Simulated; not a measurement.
**What a trial cell of Bi₂P relaxes into**

Computed with DFT PBE, scalar-relativistic, plane waves, PAW. Cutoff 420 eV, Γ-centred k mesh, Gaussian smearing, no spin polarisation in the final step.

The start puts Bi₂P on the sites of a reported CuCl2 cell (C2/m, No. 12), with P in place of Cu, Bi in place of Cl, at a guessed volume.

```
Bi P
1.0
     3.71564   -1.77580    0.00000
     3.71564    1.77580    0.00000
    -3.51742    0.00000    6.21582
Bi P
2 1
Direct
  0.72460 0.72460 0.22940
  0.27540 0.27540 0.77060
  0.00000 0.00000 0.00000
```

Cell and atoms relax at zero pressure; the relaxation can't lower the symmetry of the start. After a coarse first stage the cell is made exact in the group found at 0.06 Å.

The zero of energy is the elements' standard structures at the same level; no fitted shifts are applied.

Problem. What does it relax into?

Solution. It keeps C2/m (No. 12), but not the shape of the type it started on. Conventional cell: a = 6.653 Å, b = 3.826 Å, c = 6.904 Å, β = 109.4°. Bi has 3 P at 2.87 Å; around P lie 6 Bi at 2.87 Å.

Space group C2/m (No. 12). a = 6.653 Å, b = 3.826 Å, c = 6.904 Å, α = 90.00°, β = 109.45°, γ = 90.00°
```json
{"atom": "Bi", "site": "4i", "symmetry": "m", "x": "0.7639", "y": "0.0000", "z": "0.2808"}
{"atom": "P", "site": "2a", "symmetry": "2/m", "x": "0.0000", "y": "0.0000", "z": "0.0000"}
```

Problem. What are its volume, energy, density and gap?

Solution. The volume per atom is 27.62 Å³, the density is 9.00 g/cm³ and the energy over the elements is 0.18 eV/atom. The gap on the 14×14×8 mesh is 0 eV (a metal).

The final run used a 14×14×8 mesh on its 3-atom cell and 0.10 eV smearing. For metals, differences of a few meV/atom aren't resolved. Spin–orbit coupling is left out. A structure relaxed within its symmetry needn't be a true minimum.

Cost: 3 runs of about 4.7 core-minutes in all, on Intel Xeon 6975P-C (Granite Rapids) (shared hosts).